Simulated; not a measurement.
Theory: DFT PBE, scalar-relativistic, plane waves, PAW. All cells share a 420 eV cutoff and Γ-centred k meshes spaced at most about 0.3 Å⁻¹ (about 0.25 or finer for metals, 2π included). No spin polarisation.

Temperature and zero-point effects are left out.

Two forms of Ti2Si3 were relaxed alike.

A.

```cif
data_structure
_symmetry_space_group_name_H-M 'Pn-3m:1'
_symmetry_Int_Tables_number 224
_cell_length_a 5.8624
_cell_length_b 5.8624
_cell_length_c 5.8624
_cell_angle_alpha 90.000
_cell_angle_beta 90.000
_cell_angle_gamma 90.000
_cell_volume 201.48
loop_
_atom_site_label
_atom_site_type_symbol
_atom_site_symmetry_multiplicity
_atom_site_Wyckoff_symbol
_atom_site_fract_x
_atom_site_fract_y
_atom_site_fract_z
_atom_site_occupancy
Ti1 Ti 4 b 0.25000 0.25000 0.25000 1
Si1 Si 6 d 0.00000 0.50000 0.50000 1
```

B.

```cif
data_structure
_symmetry_space_group_name_H-M 'P-3m1'
_symmetry_Int_Tables_number 164
_cell_length_a 3.6180
_cell_length_b 3.6180
_cell_length_c 7.1875
_cell_angle_alpha 90.000
_cell_angle_beta 90.000
_cell_angle_gamma 120.000
_cell_volume 81.48
loop_
_atom_site_label
_atom_site_type_symbol
_atom_site_symmetry_multiplicity
_atom_site_Wyckoff_symbol
_atom_site_fract_x
_atom_site_fract_y
_atom_site_fract_z
_atom_site_occupancy
Ti1 Ti 2 d 0.33333 0.66667 0.19507 1
Si1 Si 1 a 0.00000 0.00000 0.00000 1
Si2 Si 2 d 0.33333 0.66667 0.57950 1
```

Task: Which would you expect to be lower, and how large is the difference?

Result: B is lower, by 0.76 eV/atom. A has space group Pn-3m (No. 224), 20.1 Å³/atom and no gap on its mesh; B has the La2O3 (A sesquioxide) type, space group P-3m1 (No. 164), 16.3 Å³/atom and no gap. Counting Si atoms around Ti (those within 1.25 times the shortest such distance or 1.15 times the sum of covalent radii, 1.27 where that leaves under three), A has Ti 6 and B has Ti 7. B holds Si–Si nets (shortest 2.38 Å); in A the shortest Si–Si distance is 2.93 Å. The denser one is the lower, and pressure would at first widen the difference. In A, Ti is surrounded by 6 Si at 2.54 Å; around Si lie 4 Ti at 2.54 Å and 4 Si at 2.93 Å. In B, around Ti lie 7 Si at 2.52–2.76 Å; Si on a site of symmetry -3m has 6 Ti at 2.52 Å; Si on a site of symmetry 3m has 3 Si at 2.38 Å and 4 Ti at 2.64–2.76 Å. Both come from invented guesses.

Cells relaxed within their symmetry can be saddle points.
